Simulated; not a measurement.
Step by step: ScAs, relaxation of cell and atoms

The calculation used DFT, PBE, PAW with the program's default frozen-core files, scalar-relativistic.

Command: `dft run input.yaml --threads 1 --pin off --max-ram 2048MiB --backend cpu --events-out ev --progress --plain --runs-dir out` The run took 11 s on 1 thread of Arm Neoverse V2, on a shared host.

```yaml
crystal:
  lattice:
    - [0.0, 2.7266969016, 2.7266969016]
    - [2.7266969016, 0.0, 2.7266969016]
    - [2.7266969016, 2.7266969016, 0.0]
  atoms:
    - { symbol: Sc, position: [0.0, 0.0, 0.0] }
    - { symbol: As, position: [0.5, 0.5, 0.5] }
kpoints:
  mp_grid: { grid: [13, 13, 13] }
scf:
  occupations: { method: fermi_dirac, width: 0.03 }
hamiltonian:
  xc: pbe
  pseudopotentials: { kind: paw }
output:
  forces: true
  stress: true
  write_density: true
  write_potential: true
  elf: true
  volumetric_format: npy
relax:
  f_tol: 0.005
  max_steps: 80
  cell: {}
```

The cell is built from the rocksalt type as a first guess.

The cutoff is 420 eV; energies and pressures of the walk include the program's estimate of the Pulay term.

Each frame lists the cell vectors (Å), then Cartesian positions (Å); symmetry keeps all forces zero. Free energies count from the first step, -6994.7052 eV.

The walk took 4 evaluations in all; steps that aren't listed are left out.

Step 1: E = 0.0 meV, P = 1.46 GPa

```
cell 0.0000 2.7267 2.7267 2.7267 0.0000 2.7267 2.7267 2.7267 0.0000
Sc    0.0000    0.0000    0.0000
As    2.7267    2.7267    2.7267
```

Step 2:

```
cell 0.0000 2.7519 2.7519 2.7519 0.0000 2.7519 2.7519 2.7519 0.0000
Sc    0.0000    0.0000    0.0000
As    2.7519    2.7519    2.7519
```

Problem. Give the energy, pressure of step 2.

Solution. E = -1.5 meV, P = -0.92 GPa
```
Sc    0.0000    0.0000    0.0000
As    2.7519    2.7519    2.7519
```

Problem. How does the relaxation end?

Solution. It converges, with a = 5.484 Å, b = 5.484 Å, c = 5.484 Å, α = 90.00°, β = 90.00°, γ = 90.00° (conventional cell, space group Fm-3m). The last solve (on a basis chosen afresh for the final cell, so its energy is not quite comparable) gives E = -3.1 meV, P = -0.02 GPa:
```
cell 0.0000 2.7421 2.7421 2.7421 0.0000 2.7421 2.7421 2.7421 0.0000
Sc    0.0000    0.0000    0.0000
As    2.7421    2.7421    2.7421
```
